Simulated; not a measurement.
Computed with DFT PBE, scalar-relativistic, plane waves, PAW. All cells share a 420 eV cutoff and Γ-centred k meshes spaced about 0.3 Å⁻¹ or finer (0.25 for metals, 2π included). No spin polarisation.

These are static total energies at zero pressure.

Two forms of TaGeW₆ were relaxed alike.

A.

```
Ta Ge W
1.0
     5.07551    0.00000    0.00000
     0.00000    5.07551    0.00000
     0.00000    0.00000    5.07551
Ta Ge W
1 1 6
Direct
  0.50000 0.50000 0.50000
  0.00000 0.00000 0.00000
  0.00000 0.50000 0.75092
  0.50000 0.24908 0.00000
  0.75092 0.00000 0.50000
  0.00000 0.50000 0.24908
  0.50000 0.75092 0.00000
  0.24908 0.00000 0.50000
```

B.

```
Ta Ge W
1.0
     3.24765    0.00000    0.00000
     0.00000    3.24765    0.00000
     0.00000    0.00000   12.28016
Ta Ge W
1 1 6
Cartesian
  0.0000 0.0000 0.0764
  1.6238 1.6238 1.5993
  1.6238 1.6238 7.6495
  0.0000 0.0000 9.2265
  0.0000 0.0000 3.0075
  1.6238 1.6238 4.5368
  1.6238 1.6238 10.7754
  0.0000 0.0000 6.1092
```

Problem. Which form is favoured at zero pressure, and by what margin per atom?

Solution. B is lower, by 71 meV/atom. A has space group Pm-3 (No. 200), 16.3 Å³/atom and no gap on its mesh; B has space group P4mm (No. 99), 16.2 Å³/atom and no gap. Counting Ta or W atoms around Ge (for each partner element, those within 1.25 times its shortest distance or 1.15 times the sum of covalent radii, where it is the nearest in units of that sum or under 1.3), A has Ge 12 and B has Ge 10. Even the lower one lies +0.09 eV/atom against the reference forms of the elements (uncorrected), so neither is stable at this level. In A, Ta is surrounded by 12 W at 2.84 Å; Ge is surrounded by 12 W at 2.84 Å; W is surrounded by 2 W at 2.53–2.55 Å, 2 Ge at 2.84 Å, 2 Ta at 2.84 Å and 8 W at 3.11 Å. In B, Ta is surrounded by 4 Ge at 2.76 Å, 5 W at 2.79–2.93 Å, 1 W at 3.13 Å and 4 Ta at 3.25 Å; Ge has 4 W at 2.69 Å, 4 Ta at 2.76 Å, 1 W at 2.94 Å, 1 W at 3.10 Å and 4 Ge at 3.25 Å; W on its first site has 8 W at 2.77–2.79 Å and 6 W at 3.11–3.25 Å; 5 more sites not described. Both come from trial cells of a structure search.

These runs have no spin–orbit coupling, which can matter for Ta and W. With atoms moved at random, A and B came back.

Wall-clock times, where recorded: PBE cell relaxation (2 runs, 8 atoms), 62 s to 5 min each on one thread; PBE phonon run, 35 min on 3 threads. They ran on Arm Neoverse V2. Launch command of the longest: `dft run input.yaml --threads 3 --pin off --max-ram 7680MiB --backend cpu --events-out ev --progress --plain --runs-dir out`. Each time covers all that its run computed. The hosts were shared with other jobs. The program was a development build.
